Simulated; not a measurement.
**ThSb in the antiNiAs structure**

Level of theory: DFT, PBE, scalar-relativistic, no spin polarisation; plane waves to 420 eV with PAW datasets, 10×10×6 k-mesh, Gaussian smearing of 0.05 eV; PAW files: the program's generated set soft_2.

```cif
data_structure
_symmetry_space_group_name_H-M 'P6_3/mmc'
_symmetry_Int_Tables_number 194
_cell_length_a 4.3646
_cell_length_b 4.3646
_cell_length_c 7.7995
_cell_angle_alpha 90.000
_cell_angle_beta 90.000
_cell_angle_gamma 120.000
_cell_volume 128.67
loop_
_atom_site_label
_atom_site_type_symbol
_atom_site_symmetry_multiplicity
_atom_site_Wyckoff_symbol
_atom_site_fract_x
_atom_site_fract_y
_atom_site_fract_z
_atom_site_occupancy
Th1 Th 2 c 0.33333 0.66667 0.25000 1
Sb1 Sb 2 a 0.00000 0.00000 0.00000 1
```

The start was a prototype's sites filled with these elements. The Crystallography Open Database lists the compound in space group Fm-3m (rock salt), so this is a trial structure.

The cell above was scaled in volume, and shape and atoms were relaxed at each volume within its symmetry. Energies are counted from the cell above.

Cell and atoms are those of this level's equilibrium.

| V (Å³/atom) | ΔE (meV/atom) | P from the stress (GPa) |
| --- | --- | --- |
| 30.399 | 25.75 | 4.89 |
| 30.882 | 13.24 | 3.42 |
| 31.525 | 3.17 | 1.62 |
| 32.168 | 0.00 | 0.00 |
| 32.812 | 3.03 | -1.48 |
| 33.455 | 11.63 | -2.79 |
| 34.420 | 33.80 | -4.53 |
| 35.385 | 65.67 | -6.01 |

Do the energies and the pressures agree? Compare −ΔE/ΔV between neighbouring points (1 meV/Å³ = 0.1602 GPa) with the mean of their pressures.

```json
{"interval (Å³/atom)": "30.40 to 30.88", "−ΔE/ΔV (GPa)": "4.2", "mean P (GPa)": "4.2"}
{"interval (Å³/atom)": "30.88 to 31.52", "−ΔE/ΔV (GPa)": "2.5", "mean P (GPa)": "2.5"}
{"interval (Å³/atom)": "31.52 to 32.17", "−ΔE/ΔV (GPa)": "0.8", "mean P (GPa)": "0.8"}
{"interval (Å³/atom)": "32.17 to 32.81", "−ΔE/ΔV (GPa)": "-0.8", "mean P (GPa)": "-0.7"}
{"interval (Å³/atom)": "32.81 to 33.46", "−ΔE/ΔV (GPa)": "-2.1", "mean P (GPa)": "-2.1"}
{"interval (Å³/atom)": "33.46 to 34.42", "−ΔE/ΔV (GPa)": "-3.7", "mean P (GPa)": "-3.7"}
{"interval (Å³/atom)": "34.42 to 35.39", "−ΔE/ΔV (GPa)": "-5.3", "mean P (GPa)": "-5.3"}
```
They differ by 0.02 GPa at most.

What do the two routes give for V0, B0 and B0′?

A third-order Birch–Murnaghan fit of the energies: V0 = 32.16 Å³/atom, B0 = 77 GPa, B0′ = 4.2. A polynomial of P in ln V, with B = −dP/d ln V at P = 0: V0 = 32.17 Å³/atom, B0 = 77 GPa, B0′ = 4.2.

B0·V0 = 77.1 GPa × 32.16 Å³ = 15.48 eV/atom sets the scale: near the minimum ΔE ≈ ½ B0 V0 x², with x = V/V0 − 1, and a pressure of 0.8 GPa squeezes the volume by about 1 %. At the ends of the curve: x = −5.5 % predicts 23.3 meV/atom and the run gives 25.8; x = +10.0 % predicts 77.6 meV/atom and the run gives 65.7. Compression costs more and expansion less than the parabola says, since the crystal stiffens as it shrinks; B0′ measures that.

Scalar-relativistic only: spin–orbit splittings of the heavy atoms' levels are missing. The run is a metal.

Wall time of the runs with 4 atoms in the input, where recorded: PBE fixed-volume relaxation (7 runs), 26 to 45 s each; PBE single point, 62 s. They ran on 2 threads (processor not recorded). Each time covers all that its run computed. The program was a development build.
